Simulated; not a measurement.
Structure search: one ZrHgSb₃S₃ candidate

The calculation used DFT PBE, scalar-relativistic, plane waves, PAW. Cutoff 420 eV, Gaussian smearing, Γ-centred meshes. Cell and atoms relax first on a coarse mesh, the cell is then made exact in the group found at 0.06 to 0.08 Å, and last on a converged mesh; the steps can't lower the symmetry of their start. No spin polarisation.

A trial structure of ZrHgSb₃S₃ was built thus: random cell by space group and Wyckoff sites (Immm, No. 71). Lengths were set from tabulated atomic sizes, so they are only a guess.

```cif
data_structure
_symmetry_space_group_name_H-M 'P 1'
_symmetry_Int_Tables_number 1
_cell_length_a 7.3860
_cell_length_b 7.3860
_cell_length_c 7.3860
_cell_angle_alpha 136.845
_cell_angle_beta 112.174
_cell_angle_gamma 83.861
_cell_volume 246.03
loop_
_atom_site_label
_atom_site_type_symbol
_atom_site_fract_x
_atom_site_fract_y
_atom_site_fract_z
_atom_site_occupancy
Zr1 Zr 0.50000 0.00000 0.50000 1
Hg1 Hg 0.00000 0.50000 0.50000 1
Sb1 Sb 0.82569 0.82569 0.00000 1
Sb2 Sb 0.17431 0.17431 0.00000 1
Sb3 Sb 0.50000 0.50000 0.00000 1
S1 S 0.77134 0.27134 0.50000 1
S2 S 0.22866 0.72866 0.50000 1
S3 S 0.00000 0.00000 0.00000 1
```

The zero of energy is the elements' standard structures at the same level; no fitted shifts are applied. The references include crystalline Hg.

**Question.** Where does the relaxation end?

**Answer.** The symmetry stays Immm (No. 71). The volume per atom shrinks by 17.9 %, from 30.8 to 25.2 Å³. The shortest distance goes from 1.92 Å (Sb–S) to 2.60 Å (Zr–S). The end is written in a standard setting, so origin, axes and order of atoms can differ from the start's. Conventional cell: a = 5.489 Å, b = 6.145 Å, c = 11.970 Å. Zr has 4 S at 2.60–2.74 Å and 2 Sb at 3.07 Å; Hg is surrounded by 2 Sb at 2.74 Å, 2 S at 3.07 Å and 2 S at 3.38 Å; Sb on a site of symmetry mm2 has 3 S at 2.76–2.92 Å, 1 Sb at 3.07 Å and 2 S at 3.11 Å; around Sb on a site of symmetry mmm lie 2 Hg at 2.74 Å, 2 Sb at 3.07 Å and 2 Zr at 3.07 Å; around S on a site of symmetry mm2 lie 1 Zr at 2.60 Å, 2 Sb at 2.76 Å, 2 Sb at 3.11 Å and 1 Hg at 3.38 Å; 1 more site not described.

```cif
data_structure
_symmetry_space_group_name_H-M 'P 1'
_symmetry_Int_Tables_number 1
_cell_length_a 7.2659
_cell_length_b 7.2659
_cell_length_c 7.2659
_cell_angle_alpha 135.617
_cell_angle_beta 129.966
_cell_angle_gamma 69.083
_cell_volume 201.87
loop_
_atom_site_label
_atom_site_type_symbol
_atom_site_fract_x
_atom_site_fract_y
_atom_site_fract_z
_atom_site_occupancy
Zr1 Zr 0.00000 0.50000 0.50000 1
Hg1 Hg 0.50000 0.00000 0.50000 1
Sb1 Sb 0.75614 0.75614 0.00000 1
Sb2 Sb 0.24386 0.24386 0.00000 1
Sb3 Sb 0.50000 0.50000 0.00000 1
S1 S 0.21751 0.71751 0.50000 1
S2 S 0.78249 0.28249 0.50000 1
S3 S 0.00000 0.00000 0.00000 1
```

**Question.** How does it come out in energy, and is it a metal?

**Answer.** The formation energy is −0.21 eV/atom and the gap on the 8×8×8 mesh of the 8-atom cell is 0 eV (a metal).

The last run used Gaussian smearing of 0.10 eV. Spin–orbit coupling, which can matter for Hg and Sb, is left out. An odd number of electrons in the primitive cell allows no gap without spin; a larger cell or a magnetic state could open one. The reference form of S is held partly by dispersion forces, which this level lacks. Symmetry constrained the relaxation, so the result can be a saddle point. Another cell of the same search, in R3m, lies 17 meV/atom lower, so this cell isn't the stable form at this level.

Wall times with 8 atoms in the input, where recorded: PBE single point, 56 s; PBE cell relaxation (3 runs), 4.1 to 11 min each. They ran on one thread of Arm Neoverse V1. Launch command: `dft run input.yaml --threads 1 --pin off --max-ram 2560MiB --backend cpu --events-out ev --progress --plain --runs-dir out`. This isn't a like-for-like benchmark. The hosts were shared with other jobs. The program was a development build.
